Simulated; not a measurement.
Input

```yaml
crystal:
  lattice:
    - [-2.2274745855, 2.2274745855, 2.2274745855]
    - [2.2274745855, -2.2274745855, 2.2274745855]
    - [2.2274745855, 2.2274745855, -2.2274745855]
  atoms:
    - { symbol: Eu, position: [0.0, 0.0, 0.0], spin: 7.31 }
hamiltonian:
  xc: r2scan
  pseudopotentials:
    kind: paw
    paw:
      Eu: "pseudopotentials/Eu.paw"
basis:
  ecutwfc: 500
  fft_grid_basis: typed
kpoints:
  mp_grid: { grid: [10, 10, 10], shift: [0, 0, 0] }
magnetization:
  spin_polarized: true
scf:
  occupations: { method: methfessel_paxton, width: 0.01 }
  lower_state_search: "off"
output:
  stress: true
```

and its output:

```
Engine: dft, aarch64-unknown-linux-gnu
Pseudopotentials: kind: paw
Pseudopotential: Eu, paw, valence charge 17, recommended cutoff 500 eV (meta_gga) 
Functional definition: r2SCAN
  parameter k0 = 0.174
  parameter k1 = 0.065
  parameter a1 = 4.9479
  exchange = r2scan_x(k0 = k0, k1 = k1, a1 = a1)
  correlation = r2scan_c
Crystal: 1 atoms, lattice volume = 44.208 Å³
Basis set: ecut = 500 eV, 1061 PW (Γ), exchange–correlation on 120×120×120 points (64 copies of the dense FFT grid, shifted against one another)
Bands: 17, of which v1, the nominal top of the filled ones, is band 9 counted from 1 (8 counted from 0)
Symmetry: 48 space group operations
Space group: Im-3m (ITA 229), of the structure as read, at distance tolerance 3.5e-5 Å
Magnetic group: BNS 229.140 (UNI 1642), of the structure as read, at distance tolerance 3.5e-5 Å
k-points: 47 of 1000
Non-local potential: Eu, projectors of the file, l = 0: 3, l = 1: 2, l = 2: 2, l = 3: 3
PAW form: soft (Blöchl's): semilocal exchange-correlation on the pseudo side does not see the compensation charge
PAW frozen core: Eu, regenerated for the run's functional (the file was generated under x = pbe(κ = 0.804, μ = 0.2195149727645171), c = pbe(β = 0.06672455060314922))
PAW one-centre angular grid: Eu, 2702 points (default); XC on 160 Gauss nodes
Initial density: superposition of atomic densities (chi_scale 0.1, normalization cell)
Starting moments: Σ|m| = 7.31 μB on 1 of 1 site
Initial wavefunctions: pseudopotential atomic-orbital guess
Functional: x = r2scan, c = r2scan; τ floored in thin density (d = 2e-4 eV/Å³)
SCF iter   1: F=—  HF=-8776.373877 eV  |F-HF|=—  |Δ(HF+E_count)|=         —  Δρ=3.01e-1 (↑3.01e-1 ↓2.26e-1)  dr2=2.48e0  dr2_τ=3.00e-1  dr2_m=2.82e1  M=8.201 μB ∫|m|=8.201 μB  β_m=1.00  ethr=3.10e-3  ⟨swp⟩=5.4  Hψ=6921  notcnv=0
spin=Collinear: Kerker preconditioning applied to the charge; magnetization (m = ρ↑ − ρ↓) channel mixes plain (no charge-response kernel on spin).
SCF iter   2: F=—  HF=-8769.145931 eV  |F-HF|=—  |Δ(HF+E_count)|=    7.23e0  S|Δr|=    0.00e0  Δρ=5.77e-2 (↑5.77e-2 ↓2.39e-2)  dr2=5.01e-1  dr2_τ=5.53e-2  dr2_m=6.39e-1  M=8.064 μB ∫|m|=8.064 μB  β_m=1.00  ethr=3.10e-3  ⟨swp⟩=3.0  Hψ=4707  notcnv=0  defer=122  κ⁻¹=1.0e0(r=1)
SCF iter   3: F=—  HF=-8772.259578 eV  |F-HF|=—  |Δ(HF+E_count)|=    3.11e0  S|Δr|=    0.00e0  Δρ=6.05e-3 (↑6.05e-3 ↓2.90e-3)  dr2=1.32e-2  dr2_τ=1.38e-3  dr2_m=3.34e-3  M=8.010 μB ∫|m|=8.010 μB  β_m=1.00  ethr=2.95e-3  ⟨swp⟩=3.3  Hψ=3947  notcnv=0  defer=110  κ⁻¹=6.3e-3(r=2)
SCF iter   4: F=—  HF=-8776.172816 eV  |F-HF|=—  |Δ(HF+E_count)|=    3.91e0  S|Δr|=    0.00e0  Δρ=1.00e-2 (↑1.00e-2 ↓5.74e-3)  dr2=1.03e-1  dr2_τ=3.48e-3  dr2_m=5.20e-3  M=8.058 μB ∫|m|=8.058 μB  β_m=1.00  ethr=7.75e-5  ⟨swp⟩=3.4  Hψ=4227  notcnv=0  defer=101  κ⁻¹=3.2e-4(r=3)
...
SCF iter  14: F=—  HF=-8780.164152 eV  |F-HF|=—  |Δ(HF+E_count)|=   8.56e-3  S|Δr|=    0.00e0  Δρ=1.41e-3 (↑1.41e-3 ↓6.04e-4)  dr2=1.62e-3  dr2_τ=7.86e-6  dr2_m=2.10e-4  M=8.010 μB ∫|m|=8.010 μB  β_m=1.20  ethr=1.94e-5  ⟨swp⟩=2.7  Hψ=3162  notcnv=0  defer=93  κ⁻¹=3.4e-3(r=3)
SCF iter  15: F=—  HF=-8780.164837 eV  |F-HF|=—  |Δ(HF+E_count)|=   6.85e-4  S|Δr|=    0.00e0  Δρ=4.64e-4 (↑4.64e-4 ↓4.57e-4)  dr2=3.06e-4  dr2_τ=2.88e-6  dr2_m=2.63e-5  M=8.010 μB ∫|m|=8.010 μB  β_m=1.20  ethr=9.55e-6  ⟨swp⟩=2.8  Hψ=3056  notcnv=0  defer=93  κ⁻¹=4.7e-4(r=4)
SCF iter  16: F=—  HF=-8780.164585 eV  |F-HF|=—  |Δ(HF+E_count)|=   2.52e-4  S|Δr|=    0.00e0  Δρ=1.09e-3 (↑1.09e-3 ↓1.33e-4)  dr2=4.85e-4  dr2_τ=4.99e-7  dr2_m=1.03e-4  M=8.010 μB ∫|m|=8.010 μB  β_m=1.20  ethr=1.80e-6  ⟨swp⟩=2.6  Hψ=3361  notcnv=0  defer=93  κ⁻¹=5.7e-5(r=5)
SCF iter  17: F=—  HF=-8780.165056 eV  |F-HF|=—  |Δ(HF+E_count)|=   4.71e-4  S|Δr|=    0.00e0  Δρ=6.05e-4 (↑6.05e-4 ↓6.80e-5)  dr2=1.62e-4  dr2_τ=1.52e-7  dr2_m=3.33e-5  M=8.010 μB ∫|m|=8.010 μB  β_m=1.20  ethr=1.80e-6  ⟨swp⟩=2.1  Hψ=2967  notcnv=0  defer=93  κ⁻¹=2.3e-5(r=6)
SCF iter  18: F=—  HF=-8780.165099 eV  |F-HF|=—  |Δ(HF+E_count)|=   4.21e-5  S|Δr|=    0.00e0  Δρ=2.12e-4 (↑2.12e-4 ↓4.52e-5)  dr2=2.31e-5  dr2_τ=4.48e-8  dr2_m=4.65e-6  M=8.010 μB ∫|m|=8.010 μB  β_m=1.20  ethr=9.54e-7  ⟨swp⟩=2.3  Hψ=2349  notcnv=0  defer=93  κ⁻¹=1.2e-6(r=7)
SCF iter  19: F=—  HF=-8780.165083 eV  |F-HF|=—  |Δ(HF+E_count)|=   1.52e-5  S|Δr|=    0.00e0  Δρ=1.61e-4 (↑1.61e-4 ↓2.65e-5)  dr2=1.08e-5  dr2_τ=1.57e-8  dr2_m=2.04e-6  M=8.010 μB ∫|m|=8.010 μB  β_m=1.20  ethr=1.36e-7  ⟨swp⟩=2.0  Hψ=2888  notcnv=0  defer=93  κ⁻¹=6.3e-7(r=8)
SCF iter  20: F=—  HF=-8780.165090 eV  |F-HF|=—  |Δ(HF+E_count)|=   6.24e-6  S|Δr|=    0.00e0  Δρ=9.94e-5 (↑9.94e-5 ↓9.13e-6)  dr2=3.44e-6  dr2_τ=9.52e-9  dr2_m=9.86e-7  M=8.010 μB ∫|m|=8.010 μB  β_m=1.20  ethr=6.34e-8  ⟨swp⟩=2.0  Hψ=2473  notcnv=0  defer=93  κ⁻¹=4.2e-6(r=8)
SCF iter  21: F=—  HF=-8780.165085 eV  |F-HF|=—  |Δ(HF+E_count)|=   4.83e-6  S|Δr|=    0.00e0  Δρ=9.77e-6 (↑7.89e-6 ↓9.77e-6)  dr2=1.82e-8  dr2_τ=8.49e-9  dr2_m=1.25e-8  M=8.010 μB ∫|m|=8.010 μB  β_m=1.20  ethr=5.88e-10  ⟨swp⟩=8.6  Hψ=8790  notcnv=0  κ⁻¹=2.1e-6(r=8)
SCF iter  22: F=-8780.165092 eV  HF=-8780.165091 eV  |F-HF|=4.59e-8  |Δ(HF+E_count)|=   6.75e-6  S|Δr|=    0.00e0  Δρ=1.72e-6 (↑1.72e-6 ↓1.58e-6)  dr2=1.03e-9  dr2_τ=2.32e-10  dr2_m=5.13e-10  M=8.010 μB ∫|m|=8.010 μB  ethr=1.07e-10  ⟨swp⟩=4.9  Hψ=4681  notcnv=0
SCF 1 converged in 22 iterations: F = -8780.165092 eV  dr2 = 1.03e-9
this state was not tested for a lower state beside it, because cold or Methfessel-Paxton smearing, or corrected tetrahedra, fill the levels in a way that the test cannot read (fill_not_monotonic; see scf.lower_state_search)
SCF converged after 22 iterations
Magnetization: 8.0100 μB (12.5050 up, 4.4950 down)
Absolute magnetization: 8.0100 μB (∫|ρ↑−ρ↓|, with the PAW one-centre terms)
Spin contamination: 0.0078 ħ² per cell (⟨S²⟩ above its minimum at these occupations)
Per-site moments (μB) at R_I (Å): [(7.379192813067721, 1.5914659012949504)]
Free energy (F): -8780.165092 eV
Harris-Foulkes:  -8780.165091 eV  (|F-HF|=4.59e-8)
Internal energy: -8780.165060 eV  (E = F + TS)
E sigma→0 (E₀):  -8780.165084 eV
Entropy (-TS):   -0.000032 eV (-0.032 meV/atom)
Fermi energy:    8.683923 eV
--- Per-component energies (eV) ---
  E_band       = -61.558936
  E_kinetic    = 349.318303
  E_local      = -2201.421882  (includes V_loc(G=0)·N_el)
  E_nonlocal   = 475.439199
  E_hartree    = 874.250092
  E_xc         = -169.246978
  E_vxc        = -223.411197  (∫ρ·V_xc dr)
  E_paw        = -6409.027652  (= ΣΔE_a)
  E_vpaw       = -223.252008  (= ΣTr[D̂ρ^β])
  E_aug_tail   = 0.000000  (compensation charges beyond the density's cutoff)
  E_vtau       = 13.269081  (kinetic-family band-sum trace: ∫τ·v_τ [+ j·A + Jᵃ·Aᵃ] dr)
  E_ewald      = -1699.756886
  E_core_change = 0.280744  (= ΣΔE_core)
  E_smearing   = -0.000032  (= −TS)
  E_closure    = -0.000000  (closes the sum)
  Σ components = -8780.165092   (vs F -8780.165092, Δ=0.00e0)
--- Stress (GPa, compression-positive) ---
       -0.133042      -0.000000       0.000000
       -0.000000      -0.133042      -0.000000
       -0.000000       0.000000      -0.133042
  P = ⅓ Tr σ = -0.1330 GPa (-1.330 kbar)
```

Command:

```sh
dft run input.yaml --threads 2 --pin off --max-ram 5120MiB --backend cpu --events-out ev --progress --plain --runs-dir out
```

On 2 threads of Arm Neoverse V2 (shared host) this took about 9.7 s of wall time and 18 s of CPU time, with 0.46 GiB at the peak.

With an open f shell the SCF can settle in more than one state.
